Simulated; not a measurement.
A generator proposed this cell of Ta3AlN4.

```cif
data_structure
_symmetry_space_group_name_H-M 'P-6m2'
_symmetry_Int_Tables_number 187
_cell_length_a 3.1578
_cell_length_b 3.1578
_cell_length_c 12.3946
_cell_angle_alpha 90.000
_cell_angle_beta 90.000
_cell_angle_gamma 120.000
_cell_volume 107.03
loop_
_atom_site_label
_atom_site_type_symbol
_atom_site_symmetry_multiplicity
_atom_site_Wyckoff_symbol
_atom_site_fract_x
_atom_site_fract_y
_atom_site_fract_z
_atom_site_occupancy
Ta1 Ta 2 g 0.00000 0.00000 0.25000 1
Ta2 Ta 1 b 0.00000 0.00000 0.50000 1
Al1 Al 1 a 0.00000 0.00000 0.00000 1
N1 N 2 i 0.66667 0.33333 0.87500 1
N2 N 2 i 0.66667 0.33333 0.37500 1
```

The calculation used DFT PBE, scalar-relativistic, plane waves, PAW. Cutoff 420 eV; k points 6×6×2 on the computed 8-atom cell (Γ-centred); Gaussian smearing, width 0.10 eV; no spin polarisation.

The zero of energy is the elements' standard structures at the same level (N₂ as a molecule); no fitted shifts are applied.

Q: How far from equilibrium is it?

A: The pressure is -42.4 GPa (the mean over three directions, positive in compression), the largest force is 0.74 eV/Å, and the energy is −0.48 eV/atom against the elements. The shortest distance is 2.39 Å.

Q: Is it a good guess?

A: A rough one: relaxing gains about 0.50 eV/atom (the start's value is from the coarse mesh, so the gain is rough) in 13 ionic steps and ends at −0.98 eV/atom on the finer mesh. The symmetry stays P-6m2 (No. 187). The volume per atom shrinks by 21.5 %, from 13.4 to 10.5 Å³. The shortest distance goes from 2.39 Å (Al–N and Ta–N) to 2.13 Å (Al–N). Conventional cell: a = 2.934 Å, c = 11.264 Å. Ta on a site of symmetry 3m has 6 N at 2.23 Å, 1 Al at 2.73 Å and 7 Ta at 2.90–2.93 Å; Al is surrounded by 6 N at 2.13 Å and 2 Ta at 2.73 Å; N on its first site is surrounded by 3 Al at 2.13 Å and 3 Ta at 2.23 Å; 2 more sites not described.

The last run used a 12×12×4 mesh (in the run's order of axes) for its 8-atom cell and Gaussian smearing of 0.10 eV. These runs have no spin–orbit coupling, which can matter for Ta. The relaxation can't lower the symmetry of the start, and the grade says only how near the guess is to its own end. A structure relaxed within its symmetry needn't be a true minimum.

Wall times with 8 atoms in the input, where recorded: PBE single point (3 runs), 5.4 to 24 s each; PBE cell relaxation (2 runs), 52 to 86 s each. They ran on one thread of Arm Neoverse V1. Launch command: `dft run input.yaml --threads 1 --pin off --max-ram 2560MiB --backend cpu --events-out ev --progress --plain --runs-dir out`. Each time covers all that its run computed. The hosts were shared, and the program was a development build.
